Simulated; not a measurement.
**AlGaN2: short molecular dynamics of a 16-atom cell**

How do the atoms of AlGaN2 (ordering on wurtzite) move when started on their sites? Runs: r2SCAN, 30 steps of 2 fs under a Nosé-Hoover thermostat at 100 K; r2SCAN, 40 steps of 1 fs under a Langevin thermostat at 1700 K. The cell is a 2×2×1 supercell of the structure relaxed with r2SCAN.

Program: an electronic-structure code. Level of theory: DFT, plane waves, PAW, no spin polarisation. These are calculated values, not measurements.

## (1) The starting structure

The cell holds 16 atoms (Al4Ga4N8): a = 6.287 Å, b = 6.287 Å, c = 5.093 Å, α = 90.00°, β = 90.00°, γ = 120.00°.

As a file:

```xyz
16
Lattice="6.2869 0.0000 0.0000 -3.1434 5.4446 0.0000 0.0000 0.0000 5.0930" Properties=species:S:1:pos:R:3 pbc="T T T"
Al    0.0000    1.8149   -0.0139
Ga    1.5717    0.9074    2.5428
N     0.0000    1.8149    1.8795
N     1.5717    0.9074    4.5043
Al   -1.5717    4.5371   -0.0139
Ga    0.0000    3.6297    2.5428
N    -1.5717    4.5371    1.8795
N     0.0000    3.6297    4.5043
Al    3.1434    1.8149   -0.0139
Ga    4.7151    0.9074    2.5428
N     3.1434    1.8149    1.8795
N     4.7151    0.9074    4.5043
Al    1.5717    4.5371   -0.0139
Ga    3.1434    3.6297    2.5428
N     1.5717    4.5371    1.8795
N     3.1434    3.6297    4.5043
```

## (2) Run 1: r2SCAN

File input.yaml:

```yaml
crystal:
  lattice:
    - [6.2868504529, 0.0, 0.0]
    - [-3.1434252264, 5.444572202, 0.0]
    - [0.0, 0.0, 5.0929780183]
  atoms:
    - { symbol: Al, position: [0.1666666667, 0.3333333333, -0.0027286698] }
    - { symbol: Ga, position: [0.3333333333, 0.1666666667, 0.4992736221] }
    - { symbol: "N", position: [0.1666666667, 0.3333333333, 0.3690348426] }
    - { symbol: "N", position: [0.3333333333, 0.1666666667, 0.8844202052] }
    - { symbol: Al, position: [0.1666666667, 0.8333333333, -0.0027286698] }
    - { symbol: Ga, position: [0.3333333333, 0.6666666667, 0.4992736221] }
    - { symbol: "N", position: [0.1666666667, 0.8333333333, 0.3690348426] }
    - { symbol: "N", position: [0.3333333333, 0.6666666667, 0.8844202052] }
    - { symbol: Al, position: [0.6666666667, 0.3333333333, -0.0027286698] }
    - { symbol: Ga, position: [0.8333333333, 0.1666666667, 0.4992736221] }
    - { symbol: "N", position: [0.6666666667, 0.3333333333, 0.3690348426] }
    - { symbol: "N", position: [0.8333333333, 0.1666666667, 0.8844202052] }
    - { symbol: Al, position: [0.6666666667, 0.8333333333, -0.0027286698] }
    - { symbol: Ga, position: [0.8333333333, 0.6666666667, 0.4992736221] }
    - { symbol: "N", position: [0.6666666667, 0.8333333333, 0.3690348426] }
    - { symbol: "N", position: [0.8333333333, 0.6666666667, 0.8844202052] }
kpoints:
  mp_grid: { grid: [3, 3, 4] }
hamiltonian:
  xc: r2scan
scf:
  occupations: { method: fermi_dirac, width: 0.02 }
md:
  ensemble: nvt_nose_hoover
  temperature: 100
  timestep: 2.0
  n_steps: 30
  initial_velocities: maxwell_boltzmann
  seed: 4404
```

Started as:

```
$ dft run input.yaml --threads 4 --pin off --max-ram 3686MiB --backend cpu --events-out ev --progress --plain --runs-dir out
```

Output, shortened:

```text
Warning: md: disabling space-group detection — thermal motion breaks the input geometry's symmetry, so no spatial operation reduces the k-mesh or symmetrises the density; time reversal is kept, so that k and −k are solved as one point where they differ and the mesh holds both, and exact [...]
Warning: RAYON_NUM_THREADS=4 ignored (pool sized by the plan → 4); use --threads N
[...]
Pseudopotentials: kind: paw
Pseudopotential: Al, paw, valence charge 3, recommended cutoff 500 eV (meta_gga), Al.paw
Pseudopotential: Ga, paw, valence charge 13, recommended cutoff 500 eV (meta_gga), Ga.paw
Pseudopotential: N, paw, valence charge 5, recommended cutoff 500 eV (meta_gga), N.paw
Functional definition: r2SCAN
[...]
Crystal: 16 atoms, lattice volume = 174.329 Å³
Basis set: ecut = 500 eV, 4447 PW (Γ), exchange–correlation on 192×192×160 points (64 copies of the dense FFT grid, shifted against one another)
Bands: 68, of which v1, the nominal top of the filled ones, is band 52 counted from 1 (51 counted from 0)
Symmetry: 1 space group operations
k-points: 19 of 36 (time reversal used)
[...]
SCF iter   1: F=—  HF=-20418.957701 eV  |F-HF|=—  |Δ(HF+E_count)|=         —  Δρ=9.97e-3  dr2=1.06e-1  dr2_τ=9.97e-1  ethr=1.77e-3  ⟨swp⟩=6.3  Hψ=5484  notcnv=0  defer=41
[...]
md step     0: t =     0.00 fs  T =   100.0 K  F+E_penalty+E_count = -20419.35528093 eV  E_kin = 0.193890 eV  conserved = -20419.16139093 eV  (9 SCF iters)
[...]
SCF iter   6: F=—  HF=-20419.347683 eV  |F-HF|=—  |Δ(HF+E_count)|=   1.22e-7  Δρ=8.50e-6  dr2=1.14e-7  dr2_τ=1.77e-8  ethr=9.63e-10  ⟨swp⟩=2.0  Hψ=2127  notcnv=0
```

## (3) More of the same log: nvt_nose_hoover at 100 K

Output, continued, shortened:

```text
SCF iter   7: F=-20419.347683 eV  HF=-20419.347683 eV  |F-HF|=4.56e-9  |Δ(HF+E_count)|=   8.51e-9  Δρ=2.96e-6  dr2=1.16e-8  dr2_τ=5.88e-10  ethr=1.54e-11  ⟨swp⟩=4.0  Hψ=4178  notcnv=0
[...]
md step     1: t =     2.00 fs  T =    96.1 K  F+E_penalty+E_count = -20419.34768322 eV  E_kin = 0.186401 eV  conserved = -20419.16128320 eV  (7 SCF iters)
[...]
md step     8: t =    16.00 fs  T =    27.2 K  F+E_penalty+E_count = -20419.21215889 eV  E_kin = 0.052751 eV  conserved = -20419.15985386 eV  (3 SCF iters)
[...]
md step    15: t =    30.00 fs  T =    50.0 K  F+E_penalty+E_count = -20419.25416118 eV  E_kin = 0.096960 eV  conserved = -20419.16061994 eV  (3 SCF iters)
[...]
md step    22: t =    44.00 fs  T =    46.8 K  F+E_penalty+E_count = -20419.24413674 eV  E_kin = 0.090808 eV  conserved = -20419.16042831 eV  (4 SCF iters)
[...]
SCF iter   2: F=-20419.242917 eV  HF=-20419.242917 eV  |F-HF|=9.02e-10  |Δ(HF+E_count)|=   1.75e-9  Δρ=1.29e-6  dr2=2.34e-9  dr2_τ=8.17e-11  ethr=5.70e-12  ⟨swp⟩=3.0  Hψ=3342  notcnv=0
[...]
SCF converged after 2 iterations
Free energy (F): -20419.242917 eV
[...]
E sigma→0 (E₀):  -20419.242917 eV
Fermi energy:    10.004518 eV
[...]
--- Forces (eV/Å), atoms counted from 1 ---
  atom   1  Al     0.65854596    -0.18835817    -0.34376013
  atom   2  Ga     0.16428608     0.18669542     0.32579055
  atom   3  N     -0.46475178    -0.04315167    -0.05607063
  atom   4  N     -0.43569528     0.21137066    -0.17321718
  atom   5  Al     0.31135015     0.13036117    -0.01578261
  atom   6  Ga     0.28793033    -0.09854614     0.68978279
  atom   7  N     -0.54351698    -0.25359192    -0.33438704
  atom   8  N     -0.40811555    -0.03653006    -0.05795923
[...]
--- MD trajectory: 30 steps, t = 0.0 → 60.0 fs ---
  final state: T = 51.5 K   F+E_penalty+E_count = -20419.24291715 eV   E_kin = 0.099879 eV
  conserved energy: peak-to-peak 1.739e-3 eV (1.087e-4 eV/atom) over 60.0 fs
```

Wall time 6.6 min (4 threads of Arm Neoverse N1, shared host); peak memory 1.2 GiB.

## (4) What the atoms did

One step in 2; energies are changes from step 0; msd is the mean square displacement from the start, the centre of mass held:

| time (fs) | T (K) | potential energy change (meV/atom) | conserved energy change (meV/atom) | msd Ga (Å²) | msd Al (Å²) | msd N (Å²) |
| --- | --- | --- | --- | --- | --- | --- |
| 0.0 | 100 | 0.0 | 0.00 | 0.000 | 0.000 | 0.000 |
| 4.0 | 85 | 1.8 | 0.02 | 0.000 | 0.000 | 0.000 |
| 8.0 | 53 | 5.7 | 0.08 | 0.000 | 0.001 | 0.001 |
| 12.0 | 29 | 8.8 | 0.11 | 0.000 | 0.001 | 0.001 |
| 16.0 | 27 | 8.9 | 0.10 | 0.000 | 0.002 | 0.001 |
| 20.0 | 43 | 7.0 | 0.06 | 0.001 | 0.002 | 0.001 |
| 24.0 | 57 | 5.3 | 0.03 | 0.001 | 0.002 | 0.001 |
| 28.0 | 56 | 5.5 | 0.03 | 0.001 | 0.002 | 0.001 |
| 32.0 | 42 | 7.4 | 0.07 | 0.001 | 0.002 | 0.001 |
| 36.0 | 29 | 9.0 | 0.09 | 0.001 | 0.002 | 0.002 |
| 40.0 | 31 | 8.8 | 0.09 | 0.001 | 0.001 | 0.001 |
| 44.0 | 47 | 6.9 | 0.06 | 0.001 | 0.001 | 0.001 |
| 48.0 | 62 | 5.2 | 0.04 | 0.001 | 0.001 | 0.001 |
| 52.0 | 65 | 5.1 | 0.04 | 0.001 | 0.001 | 0.000 |
| 56.0 | 57 | 6.1 | 0.07 | 0.001 | 0.001 | 0.001 |
| 60.0 | 52 | 7.0 | 0.09 | 0.001 | 0.000 | 0.001 |

time (fs), T (K) and a bar:
```
      0.0        100 ##############################
      2.0         96 ############################
      6.0         70 ##################
      8.0         53 ###########
     10.0         39 ######
     14.0         25 
     16.0         27 #
     18.0         34 ####
     20.0         43 #######
     24.0         57 #############
     26.0         59 ##############
     28.0         56 #############
     32.0         42 #######
     34.0         34 ####
     36.0         29 ##
     40.0         31 ###
     42.0         38 #####
     44.0         47 #########
     46.0         55 ############
     50.0         65 ################
     52.0         65 ################
     54.0         62 ###############
     58.0         54 ###########
     60.0         52 ###########
```

## (5) Positions and forces

Extended XYZ, with forces in eV/Å:

```xyz
16
Lattice="6.287 0.000 0.000 -3.143 5.445 0.000 0.000 0.000 5.093" Properties=species:S:1:pos:R:3:forces:R:3 pbc="T T T" time_fs=10.0 T=39 dE=0.1205
Al    0.016    1.821   -0.021    0.023   -0.335    0.105
Ga    1.578    0.912    2.548    0.105   -0.119   -0.044
N     0.034    1.817    1.878   -0.649   -0.101    0.034
N     1.618    0.902    4.501   -0.662    0.211   -0.034
Al   -1.616    4.537   -0.039    1.056    0.127    0.516
Ga    0.005    3.629    2.532   -0.190   -0.029    0.192
N    -1.557    4.552    1.882   -0.465   -0.334   -0.202
N     0.000    3.622    4.510   -0.325    0.014   -0.211
Al    3.143    1.837    0.004    0.420   -0.557   -0.526
Ga    4.710    0.910    2.562    0.177    0.185   -0.316
N     3.128    1.828    1.851    0.450   -0.098    0.759
N     4.734    0.878    4.519   -0.194    0.618   -0.116
Al    1.558    4.518   -0.020   -0.001    0.274    0.328
Ga    3.137    3.620    2.537    0.110    0.437   -0.169
N     1.553    4.548    1.895    0.456   -0.086   -0.323
N     3.144    3.634    4.494   -0.310   -0.207    0.007
16
Lattice="6.287 0.000 0.000 -3.143 5.445 0.000 0.000 0.000 5.093" Properties=species:S:1:pos:R:3:forces:R:3 pbc="T T T" time_fs=20.0 T=43 dE=0.1121
Al    0.031    1.817   -0.024   -0.239   -0.266    0.210
Ga    1.586    0.915    2.553   -0.042   -0.201   -0.248
N     0.028    1.813    1.878   -0.410   -0.075    0.034
N     1.623    0.908    4.497   -0.565    0.094    0.084
Al   -1.626    4.541   -0.048    0.949    0.007    0.524
Ga    0.008    3.628    2.524   -0.300    0.011    0.161
N    -1.571    4.546    1.872   -0.213   -0.159   -0.087
N    -0.019    3.616    4.503   -0.116    0.129   -0.169
Al    3.156    1.840    0.006    0.327   -0.609   -0.355
Ga    4.708    0.914    2.578    0.324    0.094   -0.434
N     3.141    1.833    1.868    0.254   -0.311    0.345
N     4.740    0.886    4.527   -0.228    0.341   -0.117
Al    1.545    4.508   -0.016    0.053    0.481    0.176
Ga    3.132    3.616    2.530    0.149    0.606   -0.025
N     1.562    4.553    1.890    0.181   -0.127   -0.221
N     3.126    3.626    4.486   -0.124   -0.014    0.122
16
Lattice="6.287 0.000 0.000 -3.143 5.445 0.000 0.000 0.000 5.093" Properties=species:S:1:pos:R:3:forces:R:3 pbc="T T T" time_fs=30.0 T=50 dE=0.1011
Al    0.038    1.804   -0.019   -0.594    0.173    0.231
Ga    1.593    0.915    2.554   -0.323   -0.229   -0.373
N    -0.004    1.805    1.881    0.329    0.057    0.004
N     1.592    0.920    4.498    0.139   -0.207    0.143
Al   -1.605    4.544   -0.039    0.023   -0.181    0.140
Ga    0.006    3.628    2.517   -0.316    0.055    0.049
N    -1.597    4.531    1.857    0.396    0.229    0.200
N    -0.044    3.618    4.486    0.377    0.124    0.092
Al    3.179    1.824   -0.005   -0.308   -0.097    0.137
Ga    4.710    0.920    2.588    0.419   -0.247   -0.401
N     3.168    1.819    1.906   -0.332   -0.217   -0.539
N     4.731    0.915    4.527   -0.017   -0.373   -0.068
Al    1.534    4.514   -0.006    0.176    0.383   -0.263
Ga    3.129    3.619    2.522    0.116    0.353    0.282
N     1.581    4.551    1.872   -0.399   -0.057    0.177
N     3.100    3.617    4.485    0.316    0.233    0.190
16
Lattice="6.287 0.000 0.000 -3.143 5.445 0.000 0.000 0.000 5.093" Properties=species:S:1:pos:R:3:forces:R:3 pbc="T T T" time_fs=40.0 T=31 dE=0.1405
Al    0.025    1.796   -0.007   -0.431    0.444    0.041
Ga    1.595    0.912    2.550   -0.435   -0.202   -0.164
N    -0.016    1.800    1.884    0.556    0.135    0.000
N     1.569    0.920    4.508    0.515   -0.254   -0.013
Al   -1.581    4.542   -0.024   -0.559   -0.143   -0.189
Ga    0.001    3.628    2.512   -0.242    0.036    0.133
N    -1.600    4.530    1.854    0.452    0.229    0.315
N    -0.046    3.628    4.474    0.494   -0.087    0.290
Al    3.191    1.803   -0.011   -0.917    0.462    0.291
Ga    4.718    0.922    2.592    0.298   -0.477   -0.437
N     3.176    1.792    1.913   -0.448    0.294   -0.636
N     4.722    0.922    4.523    0.227   -0.521   -0.030
Al    1.529    4.533   -0.005    0.324   -0.045   -0.389
Ga    3.128    3.628    2.518    0.076   -0.056    0.408
N     1.576    4.544    1.864   -0.389    0.078    0.337
N     3.094    3.623    4.496    0.478    0.106    0.045
16
Lattice="6.287 0.000 0.000 -3.143 5.445 0.000 0.000 0.000 5.093" Properties=species:S:1:pos:R:3:forces:R:3 pbc="T T T" time_fs=50.0 T=65 dE=0.0787
Al   -0.002    1.803    0.006    0.305    0.246   -0.285
Ga    1.592    0.906    2.545   -0.232   -0.059    0.195
N     0.006    1.803    1.887    0.005    0.032    0.034
N     1.576    0.904    4.517    0.081    0.077   -0.168
Al   -1.574    4.535   -0.015   -0.285   -0.023   -0.203
Ga   -0.009    3.628    2.508   -0.039   -0.046    0.463
N    -1.575    4.541    1.872   -0.163   -0.127    0.033
N    -0.017    3.632    4.481    0.019   -0.242    0.241
Al    3.174    1.797   -0.009   -0.645    0.440   -0.030
Ga    4.730    0.919    2.590   -0.080   -0.290   -0.620
N     3.157    1.784    1.880    0.129    0.540    0.126
N     4.725    0.898    4.516    0.000    0.210    0.045
Al    1.535    4.551   -0.016    0.407   -0.552    0.027
Ga    3.127    3.636    2.519    0.054   -0.209    0.293
N     1.549    4.543    1.877    0.253    0.165    0.011
N     3.120    3.634    4.511    0.191   -0.161   -0.161
16
Lattice="6.287 0.000 0.000 -3.143 5.445 0.000 0.000 0.000 5.093" Properties=species:S:1:pos:R:3:forces:R:3 pbc="T T T" time_fs=60.0 T=52 dE=0.1124
Al   -0.019    1.819    0.010    0.659   -0.188   -0.344
Ga    1.586    0.899    2.541    0.164    0.187    0.326
N     0.029    1.809    1.892   -0.465   -0.043   -0.056
N     1.589    0.892    4.516   -0.436    0.211   -0.173
Al   -1.577    4.527   -0.013    0.311    0.130   -0.016
Ga   -0.018    3.628    2.511    0.288   -0.099    0.690
N    -1.559    4.546    1.891   -0.544   -0.254   -0.334
N     0.014    3.621    4.503   -0.408   -0.037   -0.058
Al    3.134    1.806   -0.007    0.197    0.132   -0.301
Ga    4.741    0.911    2.579   -0.397    0.099   -0.559
N     3.144    1.809    1.854    0.357    0.201    0.752
N     4.729    0.886    4.512   -0.249    0.617    0.070
Al    1.556    4.551   -0.027    0.310   -0.529    0.371
Ga    3.128    3.642    2.525    0.032   -0.200    0.181
N     1.535    4.552    1.891    0.566    0.001   -0.292
N     3.157    3.637    4.515   -0.387   -0.229   -0.259
```

[end of part 1 of 2]
